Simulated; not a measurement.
Fluorite HgF2, relaxed with r2SCAN, was run in a plane-wave code under altered settings. All numbers are computed, without spin polarisation but where a row says otherwise.

```yaml
crystal:
  lattice:
    - [0.00000, 2.77334, 2.77334]
    - [2.77334, 0.00000, 2.77334]
    - [2.77334, 2.77334, 0.00000]
  atoms:
    - { symbol: Hg, position: [0.00000, 0.00000, 0.00000] }
    - { symbol: F, position: [0.25000, 0.25000, 0.25000] }
    - { symbol: F, position: [0.75000, 0.75000, 0.75000] }
```

The base run's other keys:
```yaml
kpoints:
  mp_grid: { grid: [6, 6, 6] }
hamiltonian:
  xc: pbesol
scf:
  occupations: { method: fixed }
  n_extra_bands: 4
```

It takes 6 iterations with 869 plane waves at 420 eV and 16 k points, and leaves a mean stress of -0.42 GPa. The gap over this mesh is 0.799 eV.

Outcomes, with energy and stress as changes against the base:
```
                             setting            outcome  ΔF (meV/atom)  Δ mean stress (GPa)  gap on the mesh (eV)  iterations
                    basis.xc_grid: 1          converged            0.0                 0.00                 0.799           6
                  basis.ecutwfc: 160  converged, warned         +32109               +10.22                  none          10
                  scf.mixing.ndim: 2          converged            0.0                 0.00                 0.799          12
      scf.occupations: gaussian 0.05          converged            0.0                 0.00                 0.799           6
           scf.occupations: cold 0.2          converged            0.0                 0.00                 0.799           8
 scf.convergence.dr2_threshold: 0.01  converged, warned            0.0                  0.0                 0.799           6
                    basis.ecutwfc: 0            refused              –                    –                     –           –
      crystal.symmetry.detect: false          converged            0.0                 0.00                 0.799           6
    scf.occupations: fermi_dirac 0.2          converged           -1.4                +0.03                 0.803           6
scf.convergence.dr2_threshold: 1e-12          converged            0.0                 0.00                 0.799           8
       scf.occupations: gaussian 0.2          converged            0.0                 0.00                 0.799           6
                hamiltonian.xc: hse6            refused              –                    –                     –           –
                hamiltonian.xc: scan            refused              –                    –                     –           –
```
A dash marks a value that wasn't obtained or can't be compared. Stress is positive in compression.

- basis.ecutwfc: 160. 181 plane waves in place of 869. The free energy moves by +32109 meV an atom, the mean stress by +10.22 GPa and the gap on the mesh by -0.852 eV (no gap is left). The basis is too small: these are errors of the cutoff. Warned: band overlap at count, cutoff below recommended, metallic iterate, unresolved pair at count.
- scf.convergence.dr2_threshold: 0.01. It converges in 6 iterations, as the base does. Even so loose a threshold leaves the results unchanged here, which can't be counted on. Warned: force scf threshold loose, stress scf threshold loose.
- basis.ecutwfc: 0. The input is refused before any iteration. Error: invalid value for `basis.ecutwfc`: must be finite and > 0; got 0 eV
- scf.occupations: fermi_dirac 0.2. The free energy moves by -1.4 meV an atom, the mean stress by +0.03 GPa and the gap on the mesh by +0.004 eV (to 0.803). The term −TS is -4.5 meV an atom. The width begins to be felt.
- hamiltonian.xc: hse6. The input is refused before any iteration. Error: YAML parse error: line 13 column 7: hamiltonian.xc: unknown variant `hse6`, expected one of […]
- hamiltonian.xc: scan. The program doesn't start. Error: YAML parse error: line 13 column 7: hamiltonian.xc: unknown variant `scan`, expected one of […]

Within 1 meV an atom, 0.1 GPa and 0.005 eV of the base stay: basis.xc_grid: 1; scf.mixing.ndim: 2; scf.occupations: gaussian 0.05; scf.occupations: cold 0.2; scf.convergence.dr2_threshold: 0.01; crystal.symmetry.detect: false; scf.convergence.dr2_threshold: 1e-12; scf.occupations: gaussian 0.2.

Spin-orbit coupling is left out; in compounds of Pb, Bi, Tl or Hg it can lower a gap by up to about 1 eV, split its edges or invert the bands.

Cost: 11 of the runs behind this (inputs of 3 atoms) took 0.91 to 3.9 s of wall time each (median 1 s), on 4 threads (processor not recorded). For example: PBEsol single point, 1.2 s. Launch command: `dft run input.yaml --threads 4 --pin off --max-ram 3686MiB --backend cpu --events-out ev --progress --plain --runs-dir out`. The program was a development build.
